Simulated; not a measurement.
Level of theory: DFT PBE, scalar-relativistic, plane waves, PAW. Several structures of Sc2AlN3 were relaxed, and the powder pattern of one of them was computed from 10° to 70° in 2θ (λ = 1.5406 Å; lines under 1 % are left out).

Cu Kα1 powder pattern (kinematic, no thermal factors).
2θ (°) (relative intensity): 11.53 (7), 23.18 (7), 29.98 (88), 30.55 (8), 34.83 (100), 35.08 (53), 38.23 (2), 46.80 (32), 51.76 (6), 53.22 (56), 58.80 (2), 62.30 (8), 62.77 (32), 65.20 (16), 65.35 (41)

Question: Which structure gives it?
A.

```cif
data_structure
_symmetry_space_group_name_H-M 'P6_3mc'
_symmetry_Int_Tables_number 186
_cell_length_a 3.4393
_cell_length_b 3.4393
_cell_length_c 15.3362
_cell_angle_alpha 90.000
_cell_angle_beta 90.000
_cell_angle_gamma 120.000
_cell_volume 157.10
loop_
_atom_site_label
_atom_site_type_symbol
_atom_site_symmetry_multiplicity
_atom_site_Wyckoff_symbol
_atom_site_fract_x
_atom_site_fract_y
_atom_site_fract_z
_atom_site_occupancy
Sc1 Sc 2 b 0.33333 0.66667 0.33319 1
Sc2 Sc 2 b 0.33333 0.66667 0.65657 1
Al1 Al 2 b 0.33333 0.66667 0.00115 1
N1 N 2 b 0.33333 0.66667 0.12427 1
N2 N 2 b 0.33333 0.66667 0.47374 1
N3 N 2 b 0.33333 0.66667 0.79609 1
```

B.

```cif
data_structure
_symmetry_space_group_name_H-M 'I4/mmm'
_symmetry_Int_Tables_number 139
_cell_length_a 3.1248
_cell_length_b 3.1248
_cell_length_c 13.0667
_cell_angle_alpha 90.000
_cell_angle_beta 90.000
_cell_angle_gamma 90.000
_cell_volume 127.59
loop_
_atom_site_label
_atom_site_type_symbol
_atom_site_symmetry_multiplicity
_atom_site_Wyckoff_symbol
_atom_site_fract_x
_atom_site_fract_y
_atom_site_fract_z
_atom_site_occupancy
Sc1 Sc 4 e 0.50000 0.50000 0.16242 1
Al1 Al 2 a 0.00000 0.00000 0.00000 1
N1 N 4 e 0.50000 0.50000 0.34078 1
N2 N 2 b 0.50000 0.50000 0.00000 1
```

C.

```cif
data_structure
_symmetry_space_group_name_H-M 'P-3m1'
_symmetry_Int_Tables_number 164
_cell_length_a 3.1021
_cell_length_b 3.1021
_cell_length_c 7.5443
_cell_angle_alpha 90.000
_cell_angle_beta 90.000
_cell_angle_gamma 120.000
_cell_volume 62.87
loop_
_atom_site_label
_atom_site_type_symbol
_atom_site_symmetry_multiplicity
_atom_site_Wyckoff_symbol
_atom_site_fract_x
_atom_site_fract_y
_atom_site_fract_z
_atom_site_occupancy
Sc1 Sc 2 d 0.33333 0.66667 0.32492 1
Al1 Al 1 a 0.00000 0.00000 0.00000 1
N1 N 2 d 0.33333 0.66667 0.84959 1
N2 N 1 b 0.00000 0.00000 0.50000 1
```

Answer: A. Its strongest line, at 2θ = 34.83°, has d = λ/(2 sin θ) = 2.574 Å and is the (1 0 3) reflection of the conventional P6_3mc cell with a = 3.439 Å, c = 15.336 Å. The others have their strongest lines at 40.8° (B); 41.2° (C).

The cells needn't be stable.
